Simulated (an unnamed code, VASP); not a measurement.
# Si5Ge3 in two plane-wave programs

One calculation is typed for both programs; each brings its own data sets. How far apart do they land? The cell is generated by rule, not measured, and may not be a known phase. The cell is taken from a series of runs on this material, whose earlier steps may have relaxed, scaled, displaced or heated it; both programs get it as it stands.

Method: plane waves, with VASP 6.6.1 beside it; PBEsol, in the unnamed code.

The structure was built from a prototype and need not be the compound's stable phase.

### 1. Starting point

Symmetry: Cmm2, No. 35, orthorhombic system. The conventional cell has a = 7.796 Å, b = 7.801 Å, c = 5.513 Å, α = 90.00°, β = 90.00°, γ = 90.00°. Nearest to Si lie 3 Si at 2.36 Å and 1 Ge at 2.40 Å. Nearest to Si lie 2 Si at 2.36 Å and 2 Ge at 2.40 Å. Si has 2 Si at 2.36 Å and 2 Ge at 2.40 Å nearest. Nearest to Ge lie 3 Si at 2.40 Å and 1 Ge at 2.43 Å. Nearest to Ge lie 2 Si at 2.40 Å and 2 Ge at 2.43 Å. Farther neighbours are not listed.

As a file:

```cif
data_structure
_symmetry_space_group_name_H-M 'Cmm2'
_symmetry_Int_Tables_number 35
_cell_length_a 7.7956
_cell_length_b 7.8008
_cell_length_c 5.5129
_cell_angle_alpha 90.000
_cell_angle_beta 90.000
_cell_angle_gamma 90.000
_cell_volume 335.25
loop_
_atom_site_label
_atom_site_type_symbol
_atom_site_symmetry_multiplicity
_atom_site_Wyckoff_symbol
_atom_site_fract_x
_atom_site_fract_y
_atom_site_fract_z
_atom_site_occupancy
Si1 Si 4 e 0.50000 0.75270 0.49737 1
Si2 Si 2 b 0.50000 0.00000 0.74470 1
Si3 Si 4 c 0.25000 0.25000 0.25521 1
Ge1 Ge 4 d 0.74712 0.00000 0.00293 1
Ge2 Ge 2 a 0.00000 0.00000 0.74428 1
```

### 2. VASP: relaxation of cell and atoms, PBEsol

The relaxed volume is the usual yardstick between codes: in a stiff, nearly cubic crystal its relative difference is about their pressure difference at one cell divided by the bulk modulus.

Lines of VASP's logs that name or quote its potential files are left out.

The input, INCAR:

```
SYSTEM = Si5Ge3
PREC = Accurate
ENCUT = 500
EDIFF = 1E-07
NELM = 120
ISMEAR = 0
SIGMA = 0.01
LREAL = .FALSE.
ALGO = Normal
GGA = PS
NBANDS = 39
LORBIT = 11
LWAVE = .FALSE.
LCHARG = .FALSE.
ISIF = 3
ISYM = 2
IBRION = 2
NSW = 80
EDIFFG = -0.005
LASPH = .TRUE.
GGA_COMPAT = .FALSE.
NELMIN = 4
EFERMI = MIDGAP
KPAR = 2
```

The input, POSCAR:

```
Si5Ge3
1.0
    5.5141570000     -0.0018490000      0.0000000000
   -0.0018490000      5.5141570000      0.0000000000
    0.0000000000      0.0000000000      5.5129070000
Si Ge
5 3
Direct
    0.5026984198      0.9973015802      0.5026297378
    0.9973015802      0.5026984198      0.5026297378
    0.7500000000      0.7500000000      0.2552983390
    0.7500000000      0.2500000000      0.7447921759
    0.2500000000      0.7500000000      0.7447921759
    0.9971186298      0.9971186298      0.9970710553
    0.5028813702      0.5028813702      0.9970710553
    0.2500000000      0.2500000000      0.2557157231
```

The input, KPOINTS:

```
Points of the shifted mesh
216
Reciprocal
 0.0833333333  0.0833333333  0.0833333333 1
 0.0833333333  0.0833333333  0.2500000000 1
 0.0833333333  0.0833333333  0.4166666667 1
 0.0833333333  0.0833333333  0.5833333333 1
 0.0833333333  0.0833333333  0.7500000000 1
 0.0833333333  0.0833333333  0.9166666667 1
 0.0833333333  0.2500000000  0.0833333333 1
 0.0833333333  0.2500000000  0.2500000000 1
 0.0833333333  0.2500000000  0.4166666667 1
 0.0833333333  0.2500000000  0.5833333333 1
 0.0833333333  0.2500000000  0.7500000000 1
 0.0833333333  0.2500000000  0.9166666667 1
 0.0833333333  0.4166666667  0.0833333333 1
 0.0833333333  0.4166666667  0.2500000000 1
 0.0833333333  0.4166666667  0.4166666667 1
 0.0833333333  0.4166666667  0.5833333333 1
 0.0833333333  0.4166666667  0.7500000000 1
 0.0833333333  0.4166666667  0.9166666667 1
 0.0833333333  0.5833333333  0.0833333333 1
 0.0833333333  0.5833333333  0.2500000000 1
 0.0833333333  0.5833333333  0.4166666667 1
 0.0833333333  0.5833333333  0.5833333333 1
 0.0833333333  0.5833333333  0.7500000000 1
 0.0833333333  0.5833333333  0.9166666667 1
 0.0833333333  0.7500000000  0.0833333333 1
 0.0833333333  0.7500000000  0.2500000000 1
 0.0833333333  0.7500000000  0.4166666667 1
 0.0833333333  0.7500000000  0.5833333333 1
 0.0833333333  0.7500000000  0.7500000000 1
 0.0833333333  0.7500000000  0.9166666667 1
 0.0833333333  0.9166666667  0.0833333333 1
 0.0833333333  0.9166666667  0.2500000000 1
 0.0833333333  0.9166666667  0.4166666667 1
 0.0833333333  0.9166666667  0.5833333333 1
 0.0833333333  0.9166666667  0.7500000000 1
 0.0833333333  0.9166666667  0.9166666667 1
 0.2500000000  0.0833333333  0.0833333333 1
 0.2500000000  0.0833333333  0.2500000000 1
 0.2500000000  0.0833333333  0.4166666667 1
 0.2500000000  0.0833333333  0.5833333333 1
 0.2500000000  0.0833333333  0.7500000000 1
 0.2500000000  0.0833333333  0.9166666667 1
 0.2500000000  0.2500000000  0.0833333333 1
 0.2500000000  0.2500000000  0.2500000000 1
 0.2500000000  0.2500000000  0.4166666667 1
 0.2500000000  0.2500000000  0.5833333333 1
 0.2500000000  0.2500000000  0.7500000000 1
 0.2500000000  0.2500000000  0.9166666667 1
 0.2500000000  0.4166666667  0.0833333333 1
 0.2500000000  0.4166666667  0.2500000000 1
 0.2500000000  0.4166666667  0.4166666667 1
 0.2500000000  0.4166666667  0.5833333333 1
 0.2500000000  0.4166666667  0.7500000000 1
 0.2500000000  0.4166666667  0.9166666667 1
 0.2500000000  0.5833333333  0.0833333333 1
 0.2500000000  0.5833333333  0.2500000000 1
 0.2500000000  0.5833333333  0.4166666667 1
 0.2500000000  0.5833333333  0.5833333333 1
 0.2500000000  0.5833333333  0.7500000000 1
 0.2500000000  0.5833333333  0.9166666667 1
 0.2500000000  0.7500000000  0.0833333333 1
 0.2500000000  0.7500000000  0.2500000000 1
 0.2500000000  0.7500000000  0.4166666667 1
 0.2500000000  0.7500000000  0.5833333333 1
 0.2500000000  0.7500000000  0.7500000000 1
 0.2500000000  0.7500000000  0.9166666667 1
 0.2500000000  0.9166666667  0.0833333333 1
 0.2500000000  0.9166666667  0.2500000000 1
 0.2500000000  0.9166666667  0.4166666667 1
 0.2500000000  0.9166666667  0.5833333333 1
 0.2500000000  0.9166666667  0.7500000000 1
 0.2500000000  0.9166666667  0.9166666667 1
 0.4166666667  0.0833333333  0.0833333333 1
 0.4166666667  0.0833333333  0.2500000000 1
 0.4166666667  0.0833333333  0.4166666667 1
 0.4166666667  0.0833333333  0.5833333333 1
 0.4166666667  0.0833333333  0.7500000000 1
 0.4166666667  0.0833333333  0.9166666667 1
 0.4166666667  0.2500000000  0.0833333333 1
 0.4166666667  0.2500000000  0.2500000000 1
 0.4166666667  0.2500000000  0.4166666667 1
 0.4166666667  0.2500000000  0.5833333333 1
 0.4166666667  0.2500000000  0.7500000000 1
 0.4166666667  0.2500000000  0.9166666667 1
 0.4166666667  0.4166666667  0.0833333333 1
 0.4166666667  0.4166666667  0.2500000000 1
 0.4166666667  0.4166666667  0.4166666667 1
 0.4166666667  0.4166666667  0.5833333333 1
 0.4166666667  0.4166666667  0.7500000000 1
 0.4166666667  0.4166666667  0.9166666667 1
 0.4166666667  0.5833333333  0.0833333333 1
 0.4166666667  0.5833333333  0.2500000000 1
 0.4166666667  0.5833333333  0.4166666667 1
 0.4166666667  0.5833333333  0.5833333333 1
 0.4166666667  0.5833333333  0.7500000000 1
 0.4166666667  0.5833333333  0.9166666667 1
 0.4166666667  0.7500000000  0.0833333333 1
 0.4166666667  0.7500000000  0.2500000000 1
 0.4166666667  0.7500000000  0.4166666667 1
 0.4166666667  0.7500000000  0.5833333333 1
 0.4166666667  0.7500000000  0.7500000000 1
 0.4166666667  0.7500000000  0.9166666667 1
 0.4166666667  0.9166666667  0.0833333333 1
 0.4166666667  0.9166666667  0.2500000000 1
 0.4166666667  0.9166666667  0.4166666667 1
 0.4166666667  0.9166666667  0.5833333333 1
 0.4166666667  0.9166666667  0.7500000000 1
 0.4166666667  0.9166666667  0.9166666667 1
 0.5833333333  0.0833333333  0.0833333333 1
 0.5833333333  0.0833333333  0.2500000000 1
 0.5833333333  0.0833333333  0.4166666667 1
 0.5833333333  0.0833333333  0.5833333333 1
 0.5833333333  0.0833333333  0.7500000000 1
 0.5833333333  0.0833333333  0.9166666667 1
 0.5833333333  0.2500000000  0.0833333333 1
 0.5833333333  0.2500000000  0.2500000000 1
 0.5833333333  0.2500000000  0.4166666667 1
 0.5833333333  0.2500000000  0.5833333333 1
 0.5833333333  0.2500000000  0.7500000000 1
 0.5833333333  0.2500000000  0.9166666667 1
 0.5833333333  0.4166666667  0.0833333333 1
 0.5833333333  0.4166666667  0.2500000000 1
 0.5833333333  0.4166666667  0.4166666667 1
 0.5833333333  0.4166666667  0.5833333333 1
 0.5833333333  0.4166666667  0.7500000000 1
 0.5833333333  0.4166666667  0.9166666667 1
 0.5833333333  0.5833333333  0.0833333333 1
 0.5833333333  0.5833333333  0.2500000000 1
 0.5833333333  0.5833333333  0.4166666667 1
 0.5833333333  0.5833333333  0.5833333333 1
 0.5833333333  0.5833333333  0.7500000000 1
 0.5833333333  0.5833333333  0.9166666667 1
 0.5833333333  0.7500000000  0.0833333333 1
 0.5833333333  0.7500000000  0.2500000000 1
 0.5833333333  0.7500000000  0.4166666667 1
 0.5833333333  0.7500000000  0.5833333333 1
 0.5833333333  0.7500000000  0.7500000000 1
 0.5833333333  0.7500000000  0.9166666667 1
 0.5833333333  0.9166666667  0.0833333333 1
 0.5833333333  0.9166666667  0.2500000000 1
 0.5833333333  0.9166666667  0.4166666667 1
 0.5833333333  0.9166666667  0.5833333333 1
 0.5833333333  0.9166666667  0.7500000000 1
 0.5833333333  0.9166666667  0.9166666667 1
 0.7500000000  0.0833333333  0.0833333333 1
 0.7500000000  0.0833333333  0.2500000000 1
 0.7500000000  0.0833333333  0.4166666667 1
 0.7500000000  0.0833333333  0.5833333333 1
 0.7500000000  0.0833333333  0.7500000000 1
 0.7500000000  0.0833333333  0.9166666667 1
 0.7500000000  0.2500000000  0.0833333333 1
 0.7500000000  0.2500000000  0.2500000000 1
 0.7500000000  0.2500000000  0.4166666667 1
 0.7500000000  0.2500000000  0.5833333333 1
 0.7500000000  0.2500000000  0.7500000000 1
 0.7500000000  0.2500000000  0.9166666667 1
 0.7500000000  0.4166666667  0.0833333333 1
 0.7500000000  0.4166666667  0.2500000000 1
 0.7500000000  0.4166666667  0.4166666667 1
 0.7500000000  0.4166666667  0.5833333333 1
 0.7500000000  0.4166666667  0.7500000000 1
 0.7500000000  0.4166666667  0.9166666667 1
 0.7500000000  0.5833333333  0.0833333333 1
 0.7500000000  0.5833333333  0.2500000000 1
 0.7500000000  0.5833333333  0.4166666667 1
 0.7500000000  0.5833333333  0.5833333333 1
 0.7500000000  0.5833333333  0.7500000000 1
 0.7500000000  0.5833333333  0.9166666667 1
 0.7500000000  0.7500000000  0.0833333333 1
 0.7500000000  0.7500000000  0.2500000000 1
 0.7500000000  0.7500000000  0.4166666667 1
 0.7500000000  0.7500000000  0.5833333333 1
 0.7500000000  0.7500000000  0.7500000000 1
 0.7500000000  0.7500000000  0.9166666667 1
 0.7500000000  0.9166666667  0.0833333333 1
 0.7500000000  0.9166666667  0.2500000000 1
 0.7500000000  0.9166666667  0.4166666667 1
 0.7500000000  0.9166666667  0.5833333333 1
 0.7500000000  0.9166666667  0.7500000000 1
 0.7500000000  0.9166666667  0.9166666667 1
 0.9166666667  0.0833333333  0.0833333333 1
 0.9166666667  0.0833333333  0.2500000000 1
 0.9166666667  0.0833333333  0.4166666667 1
 0.9166666667  0.0833333333  0.5833333333 1
 0.9166666667  0.0833333333  0.7500000000 1
 0.9166666667  0.0833333333  0.9166666667 1
 0.9166666667  0.2500000000  0.0833333333 1
 0.9166666667  0.2500000000  0.2500000000 1
 0.9166666667  0.2500000000  0.4166666667 1
 0.9166666667  0.2500000000  0.5833333333 1
 0.9166666667  0.2500000000  0.7500000000 1
 0.9166666667  0.2500000000  0.9166666667 1
 0.9166666667  0.4166666667  0.0833333333 1
 0.9166666667  0.4166666667  0.2500000000 1
 0.9166666667  0.4166666667  0.4166666667 1
 0.9166666667  0.4166666667  0.5833333333 1
 0.9166666667  0.4166666667  0.7500000000 1
 0.9166666667  0.4166666667  0.9166666667 1
 0.9166666667  0.5833333333  0.0833333333 1
 0.9166666667  0.5833333333  0.2500000000 1
 0.9166666667  0.5833333333  0.4166666667 1
 0.9166666667  0.5833333333  0.5833333333 1
 0.9166666667  0.5833333333  0.7500000000 1
 0.9166666667  0.5833333333  0.9166666667 1
 0.9166666667  0.7500000000  0.0833333333 1
 0.9166666667  0.7500000000  0.2500000000 1
 0.9166666667  0.7500000000  0.4166666667 1
 0.9166666667  0.7500000000  0.5833333333 1
 0.9166666667  0.7500000000  0.7500000000 1
 0.9166666667  0.7500000000  0.9166666667 1
 0.9166666667  0.9166666667  0.0833333333 1
 0.9166666667  0.9166666667  0.2500000000 1
 0.9166666667  0.9166666667  0.4166666667 1
 0.9166666667  0.9166666667  0.5833333333 1
 0.9166666667  0.9166666667  0.7500000000 1
 0.9166666667  0.9166666667  0.9166666667 1
```

The projector-augmented-wave data sets are Si and Ge_d (PBE family, release 64).

Launch:

```
mpirun -np 2 vasp_std
```

Numbers of over 12 decimals in the logs are rounded to 6 here.

Log:

```text
[banner, memory and clock lines left out]
running    2 mpi-ranks, on    1 nodes
 distrk:  each k-point on    1 cores,    2 groups
 distr:  one band on    1 cores,    1 groups

 POSCAR found type information on POSCAR SiGe
 POSCAR found :  2 types and       8 ions
|                                                                             |
|               ----> ADVICE to this user running VASP <----                  |
|                                                                             |
|     You enforced a specific xc type in the INCAR file but a different       |
|     [... a line on the potential file left out ...]
|     I HOPE YOU KNOW WHAT YOU ARE DOING!                                     |
|                                                                             |

 LDA part: xc-table for (Slater+PW92), standard interpolation
 POSCAR, INCAR and KPOINTS ok, starting setup
 FFT: planning ... GRIDC
 FFT: planning ... GRID_SOFT
 FFT: planning ... GRID
 WAVECAR not read
 entering main loop
       N       E                     dE             d eps       ncg     rms          rms(c)
DAV:   1     0.555450209545E+03    0.55545E+03   -0.27862E+04 20632   0.297E+03
DAV:   2     0.578923087343E+02   -0.49756E+03   -0.47649E+03 16896   0.834E+02
DAV:   3    -0.384552216200E+02   -0.96348E+02   -0.93656E+02 19533   0.192E+02
DAV:   4    -0.440943426443E+02   -0.56391E+01   -0.56083E+01 20673   0.538E+01
DAV:   5    -0.442405774724E+02   -0.14623E+00   -0.14613E+00 20583   0.931E+00    0.873E+00
DAV:   6    -0.437088093666E+02    0.53177E+00   -0.28099E-01 20370   0.324E+00    0.512E+00
DAV:   7    -0.434609936088E+02    0.24782E+00   -0.45662E-01 18948   0.382E+00    0.345E-01
DAV:   8    -0.434645506109E+02   -0.35570E-02   -0.44657E-02 21409   0.389E+00    0.209E-01
DAV:   9    -0.434652328264E+02   -0.68222E-03   -0.35723E-03 22632   0.145E+00    0.117E-01
DAV:  10    -0.434654294378E+02   -0.19661E-03   -0.74864E-04 23071   0.247E-01    0.592E-02
DAV:  11    -0.434655124507E+02   -0.83013E-04   -0.20050E-04 19431   0.425E-01    0.120E-02
DAV:  12    -0.434655109314E+02    0.15193E-05   -0.15513E-05 22261   0.208E-01    0.576E-03
DAV:  13    -0.434655120544E+02   -0.11230E-05   -0.59630E-06 23773   0.101E-01    0.311E-03
DAV:  14    -0.434655126571E+02   -0.60275E-06   -0.62684E-06 18815   0.281E-02    0.135E-03
DAV:  15    -0.434655128235E+02   -0.16640E-06   -0.99858E-07 15772   0.255E-02    0.114E-03
DAV:  16    -0.434655128039E+02    0.19647E-07   -0.15481E-07 12795   0.179E-02
   1 F= -.43465513E+02 E0= -.43465513E+02  d E =-.434655E+02
 curvature:   0.00 expect dE= 0.000E+00 dE for cont linesearch  0.000E+00
 trial: gam= 0.00000 g(F)=  0.208E-04 g(S)=  0.208E-05 ort = 0.000E+00 (trialstep = 0.100E+01)
 search vector abs. value=  0.229E-04
 bond charge predicted
       N       E                     dE             d eps       ncg     rms          rms(c)
DAV:   1    -0.434655377621E+02   -0.24939E-04   -0.81501E-04 26087   0.238E-01    0.245E-02
DAV:   2    -0.434655284922E+02    0.92699E-05   -0.46239E-05 23372   0.790E-02    0.130E-02
DAV:   3    -0.434655245431E+02    0.39491E-05   -0.87550E-06 23333   0.687E-02    0.370E-03
DAV:   4    -0.434655246427E+02   -0.99628E-07   -0.22860E-06 19534   0.386E-02    0.180E-03
DAV:   5    -0.434655247734E+02   -0.13071E-06   -0.60085E-07 16716   0.100E-02    0.909E-04
DAV:   6    -0.434655248714E+02   -0.97989E-07   -0.10253E-07 11273   0.882E-03
   2 F= -.43465525E+02 E0= -.43465525E+02  d E =-.120675E-04
 trial-energy change:   -0.000012  1 .order   -0.000013   -0.000023   -0.000002
 step:   1.1391(harm=  1.1135)  dis= 0.00051  next Energy=   -43.465525 (dE=-0.122E-04)
 reached required accuracy - stopping structural energy minimisation
```

[end of part 1 of 2]

[Lines on the potential files, build, host, timing and source positions are cut from VASP's logs without a mark.]

[Logs are printed without paths, hosts, clocks, repeated set-up lines and the standing remarks that a program may print on its own settings, such as how far it seeks lower states.]

[Hosts, paths, dates, database ids (printed as entryN), source tags and the programs' standing remarks are cut or masked in the printed files.]

[VASP runs that did not converge can be left out without a line of their own.]
